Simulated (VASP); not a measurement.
Here is a VASP 6.6.1 calculation.

File INCAR:

```
SYSTEM = CaO
PREC = Accurate ; ENCUT = 520
EDIFF = 1E-6 ; ISMEAR = 0
SIGMA = 0.03 ; LREAL = .False.
LASPH = .True. ; NELM = 120
ALGO = Normal ; ISIF = 2
LWAVE = .False. ; LCHARG = .False.
LDIPOL = .True. ; IDIPOL = 3
DIPOL = 0.5 0.5 0.500 ; METAGGA = R2SCAN
LMIXTAU = .True. ; LUSE_VDW = .True.
IVDW_NL = 2 ; BPARAM = 11.95
CPARAM = 0.0093 ; IBRION = 2
NSW = 90 ; EDIFFG = -0.01
KPAR = 4
```

Contents of KPOINTS:

```
Automatic mesh
0
Gamma
  9 9 1
  0 0 0
```

The input POSCAR:

```
CaO
1.0
    3.3893042100      0.0000000000      0.0000000000
    0.0000000000      3.3893042100      0.0000000000
    0.0000000000      0.0000000000     25.9830000000
Ca O
6 6
Direct
    0.0000000000      0.0000000000      0.2694069200
    0.5000000000      0.5000000000      0.3616441500
    0.0000000000      0.0000000000      0.4538813800
    0.5000000000      0.5000000000      0.5461186200
    0.0000000000      0.0000000000      0.6383558500
    0.5000000000      0.5000000000      0.7305930800
    0.5000000000      0.5000000000      0.2694069200
    0.0000000000      0.0000000000      0.3616441500
    0.5000000000      0.5000000000      0.4538813800
    0.0000000000      0.0000000000      0.5461186200
    0.5000000000      0.5000000000      0.6383558500
    0.0000000000      0.0000000000      0.7305930800
```

Potentials or basis: VASP PAW PBE potentials, release 64 (Ca_sv, O).

The run is started by

```sh
$ cat potpaw_PBE.64/Ca_sv/POTCAR potpaw_PBE.64/O/POTCAR > POTCAR
$ mpirun -np 4 vasp_std > vasp.out
```

Problem. Estimate the band gap on the k mesh.

Solution. 3.34 eV, direct.

Problem. Predict the energy gained by relaxing.

Solution. 1.1 meV/atom.

Step by step:
| step | energy change (eV) | largest force (eV/Å) | pressure (GPa) |
| --- | --- | --- | --- |
| 1 | 0.0000 | 0.2629 | -1.29 |
| 2 | -0.0080 | 0.1236 | -1.24 |
| 3 | -0.0097 | 0.1069 | -1.22 |
| 4 | -0.0105 | 0.1361 | -1.20 |
| 5 | -0.0106 | 0.1178 | -1.21 |
| 6 | -0.0124 | 0.0483 | -1.16 |
| 7 | -0.0125 | 0.0323 | -1.15 |
| 8 | -0.0127 | 0.0135 | -1.12 |
| 9 | -0.0127 | 0.0172 | -1.12 |
| 10 | -0.0128 | 0.0158 | -1.11 |
| 11 | -0.0128 | 0.0181 | -1.09 |
| 12 | -0.0130 | 0.0167 | -1.08 |
| 13 | -0.0131 | 0.0193 | -1.06 |
| 14 | -0.0131 | 0.0146 | -1.05 |
| 15 | -0.0132 | 0.0115 | -1.04 |
| 16 | -0.0132 | 0.0120 | -1.02 |
| 17 | -0.0132 | 0.0028 | -1.02 |

Caveat: the PAW data sets were made with another functional, which shifts forces and pressure a little. r2SCAN opens gaps a little over a GGA but as a rule still falls short of measured ones.

Run time: the VASP run behind this (12 atoms in its input) took 90 min on 4 MPI ranks of Intel Xeon 6975P-C (Granite Rapids). The host was shared with other jobs, which can slow a run.
